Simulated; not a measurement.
YCu:

```
Y Cu
1.0
     0.00000    2.87800    2.87800
     2.87800    0.00000    2.87800
     2.87800    2.87800    0.00000
Y Cu
1 1
Direct
  0.50000 0.50000 0.50000
  0.00000 0.00000 0.00000
```

The cell was built by a generator and needn't be a form met in nature.

Base run:

* Program: an electronic-structure code
* Functional: PBEsol
* Potentials or basis: built-in PAW
* Cutoff: 420 eV (not typed: the program's choice for these potentials)
* k mesh: 8 × 8 × 8
* Occupations: fermi-dirac, width 0.05 eV
* Spin: no spin polarisation

Its results: band gap on the k mesh none (metal or under the smearing width); pressure -2.9 GPa.

Q: The run is repeated on the same cell with these changes: functional from PBEsol to r2SCAN; cutoff from 420 eV (not typed: the program's choice for these potentials) to 500 eV (not typed: the program's choice for these potentials). What comes out?

A: Band gap on the k mesh none (metal or under the smearing width); pressure -0.8 GPa.

Caveats: the PAW data sets come from PBE, with cores solved anew for the run's functional, which leaves a small shift of forces and pressure.

Wall-clock times with 2 atoms in the input: PBEsol band structure, 1.8 s; r2SCAN band structure, 4.3 s. They ran on 2 threads of Arm Neoverse V2. Each time covers all that its run computed. The hosts were shared with other jobs. The program was a development build.
